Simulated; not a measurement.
Structure: ZrO2 as a 2H monolayer, at its r2SCAN minimum. In-plane lattice: a = 3.131 Å, b = 3.131 Å, γ = 120.0°; thickness between the outer nuclei 2.31 Å. Zr has 6 O at 2.15 Å; O has 3 Zr at 2.15 Å.

```
Zr O
1.0
     3.13090    0.00000    0.00000
    -1.56545    2.71144    0.00000
     0.00000    0.00000   29.69126
Zr O
1 2
Direct
  0.33333 0.66667 0.30312
  0.66667 0.33333 0.34205
  0.66667 0.33333 0.26419
```
Periodic in the plane only; c spans the vacuum.

The questions ask for values computed with a plane-wave code on this geometry. Non-magnetic throughout. Whether this structure exists isn't addressed.

Question: Is there a gap with PBE, and of what kind?

Answer: PBE gives an indirect gap of 1.72 eV, from K–Γ (0.50 of the way from K) to K–Γ (0.20 of the way from K); the least direct gap is 1.84 eV at K–Γ (0.30 of the way from K).

Question: What does LDA give for the gap (12×12×1 mesh)?

Answer: The LDA gap is indirect, 1.62 eV (K–Γ (0.50 of the way from K) to K–Γ (0.20 of the way from K)), below the direct gap of 1.72 eV at K–Γ (0.30 of the way from K). The gap differs by -0.10 eV from PBE's.

Question: How does the gap change from PBE to r2SCAN (12×12×1)?

Answer: r2SCAN gives an indirect gap of 2.13 eV, from k = (0.156, 0.161, 0) to K–Γ (0.20 of the way from K); the least direct gap is 2.26 eV at K–Γ (0.30 of the way from K). The gap differs by +0.41 eV from PBE's.

Question: What does PBE0 give for the gap (6×6×1 mesh)?

Answer: The PBE0 gap is indirect, 3.91 eV (k = (0.156, 0.161, 0) to K–Γ (0.20 of the way from K)), below the direct gap of 4.06 eV at K–Γ (0.30 of the way from K). The gap differs by +2.19 eV from PBE's.

Question: Order these levels by the gap that they give, smallest first.
A. HSE06
B. LDA
C. PBE
D. Hartree-Fock
E. r2SCAN
F. PBE0

Answer: B (1.62 eV), C (1.72 eV), E (2.13 eV), A (3.15 eV), F (3.91 eV), D (11.49 eV).

Question: What do these levels agree on?

Answer: r2SCAN covers 28 % of the step from PBE to HSE06. All these functionals give a gap of the same kind, indirect.

Where an edge lies off the special points, it is a point of the mesh or the k point where a search put PBE's edge or least direct gap, reused for the other functionals, whose own edges may lie a little apart; PBE's own value is read along its path and can be a few hundredths of an eV high.

Coordinates of k points refer to the reciprocal vectors of the primitive cell of the runs.

The meshes of the hybrids are coarse, so their gaps aren't converged to the digits shown.

Set aside, since their points miss a band edge that the other levels read or their mesh is too coarse: LC-ωPBE.

Run times: 10 timed runs behind this (inputs of 3 atoms) took 3.5 to 58 s of wall time each (median 10 s), on 2 threads of AMD EPYC 7R13 (Zen 3), plus one NVIDIA H100 GPU for 7 of the runs. Among them: LDA single point, 3.5 s on 2 threads; PBE band structure, 4.8 s on 2 threads; PBE relaxation, 7.7 s on one NVIDIA H100 GPU, with 2 threads; r2SCAN relaxation, 12 s on one NVIDIA H100 GPU, with 2 threads; PBE0 single point, 23 s on one NVIDIA H100 GPU, with 2 threads; HSE06 single point, 25 s on one NVIDIA H100 GPU, with 2 threads. Each time covers all that its run computed. The hosts were shared with other jobs. The program was a development build.
